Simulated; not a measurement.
**CaO: a prediction, then the measurements**

Computed with DFT PBE, scalar-relativistic, plane waves, PAW.

Settings: cutoff 420 eV, Γ-centred mesh 8×8×8 on the computed 2-atom cell, Gaussian smearing of 0.02 eV; no spin polarisation.

Relaxed structure:

```cif
data_structure
_symmetry_space_group_name_H-M 'Fm-3m'
_symmetry_Int_Tables_number 225
_cell_length_a 4.8310
_cell_length_b 4.8310
_cell_length_c 4.8310
_cell_angle_alpha 90.000
_cell_angle_beta 90.000
_cell_angle_gamma 90.000
_cell_volume 112.75
loop_
_atom_site_label
_atom_site_type_symbol
_atom_site_symmetry_multiplicity
_atom_site_Wyckoff_symbol
_atom_site_fract_x
_atom_site_fract_y
_atom_site_fract_z
_atom_site_occupancy
Ca1 Ca 4 b 0.50000 0.00000 0.00000 1
O1 O 4 a 0.00000 0.00000 0.00000 1
```

- Space group: Fm-3m (No. 225)
- Volume per atom: 14.09 Å³
- Formation energy from the elements' standard states (uncorrected): -2.947 eV/atom
- Kohn–Sham band gap: 3.66 eV, indirect from Γ to X
- Orbital (Löwdin) character of the top 1 eV of the valence band: O 2p 94 %, unprojected 5 %
- Electron masses at the edge by direction of the standard setting (m_e; one valley, along these axes only; no spin-orbit coupling): x: 1.4; y: 0.44; z: 0.44
- Hole masses at the edge by direction of the standard setting (m_e; one valley, along these axes only; no spin-orbit coupling): x: 2.9, 2.9, 0.35; y: 2.9, 2.9, 0.35; z: 2.9, 2.9, 0.35
- Bader charge by site (e): Ca (1 in the cell) 1.48, O (1 in the cell) -1.48

**Against measurements.**

A measured lattice constant a of CaO is 4.8071 Å (a printed reference work (textbook)); the calculated 4.831 Å exceeds it by 0.5 %. The calculation is for 0 K without zero-point motion.

The cell was reached from a generator's guess, though it ends in a space group that the Crystallography Open Database lists for this formula. Kohn–Sham gaps at this level usually fall short of measured ones.

Wall time of the runs with 2 atoms in the input, where recorded: PBE cell relaxation, 1.8 s; PBE single point, 9.9 s. They ran on one thread of Arm Neoverse V1. Launch command: `dft run input.yaml --threads 1 --pin off --max-ram 2560MiB --backend cpu --events-out ev --progress --plain --runs-dir out`. This isn't a like-for-like benchmark. The hosts were shared, and the program was a development build.
